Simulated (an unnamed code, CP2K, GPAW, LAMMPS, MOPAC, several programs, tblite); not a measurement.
## What each method gives for CsCl (zincblende)

Zincblende CsCl, relaxed with r2SCAN in the unnamed code, was computed with several methods. It is cubic, F-43m (No. 216); conventional cell a = 7.811 Å, 59.58 Å³ an atom. Cs has 4 Cl at 3.38 Å; Cl has 4 Cs at 3.38 Å. All values are calculated for a non-magnetic cell, which may be hypothetical.

```xyz
2
Lattice="0.0000 3.9056 3.9056 3.9056 0.0000 3.9056 3.9056 3.9056 0.0000" Properties=species:S:1:pos:R:3 pbc="T T T"
Cs    0.0000    0.0000    0.0000
Cl    1.9528    1.9528    1.9528
```

Gaps and times are for a single point on this cell; volume and bulk modulus come from each method's own relaxation or energy curve at fixed shape. Times are rough, from shared hosts (Arm Neoverse V1), and each method has its own mesh and cell size. GFN1-xTB (tblite): levels, charges or heat of formation failed a check of plausibility, so no values are given. PM6 (MOPAC), PM7 (MOPAC), GFN1-xTB (tblite), GFN2-xTB (tblite) treat a cluster of cells at its zone centre, which samples few k points: where these miss a band edge, the gap comes out too large for that reason alone. Gaps from k meshes are read at a limited set of points (mesh, symmetry points, PBE's band edges), so each method's own least gap may be somewhat smaller. Force fields have no electrons; where one was fitted to this phase, its volume and modulus reflect the fit. xTB and the PM methods were fitted mostly to molecules, and can miss a solid's gap by electronvolts. Minimal bases can be far off for gaps. GLLB-SC's gap includes the derivative discontinuity. d marks a direct gap, i an indirect one (no mark: not told apart), a dash a value that wasn't computed or didn't pass its checks.

```
                              method              kind  gap (eV)  own volume (Å³/atom)  bulk modulus (GPa)  atoms computed  processor time
                 ffield.eim (LAMMPS)       force field         –                     –                   –               2               –
                         PM7 (MOPAC)    semi-empirical      9.77                     –                   –               8               –
                         PM6 (MOPAC)    semi-empirical     11.31                     –                   –               8               –
light PBE (260 eV and a coarse mesh)  light plane-wave    4.32 i                     –                   –               2          0.83 s
                   GFN1-xTB (tblite)     tight binding         –                     –                   –               8               –
                   GFN2-xTB (tblite)     tight binding      3.21                     –                   –               8               –
                                 PBE         semilocal    4.33 i                 59.77                   8               2           3.6 s
                      PBE/SZV (CP2K)       small basis    2.29 i                 64.00                   9               2               –
                              r2SCAN         semilocal    4.93 i                 59.58                   9               2             9 s
                     PBE/DZVP (CP2K)       small basis    4.24 i                 59.49                  10               2               –
                      GLLB-SC (GPAW)   model potential      9.90                     –                   –               2               –
              PBE/single zeta (GPAW)       small basis    4.18 i                     –                   –               2               –
```

Against r2SCAN (4.93 eV) and with closed or daggered gaps left aside, the nearest gap at the points sampled is that of PBE (-0.60 eV) and the farthest that of PM6 (MOPAC) (+6.38 eV). r2SCAN is only a yardstick of convenience: semilocal gaps usually lie below measured ones, which GLLB-SC and hybrids aim to mend.

Volumes against r2SCAN's: PBE +0.3 %, PBE/SZV (CP2K) +7.4 %, PBE/DZVP (CP2K) -0.1 %.

Relaxed on its own, the cell leaves this structure with ffield.eim (LAMMPS), so no volume is listed.

Spin-orbit coupling is left out.
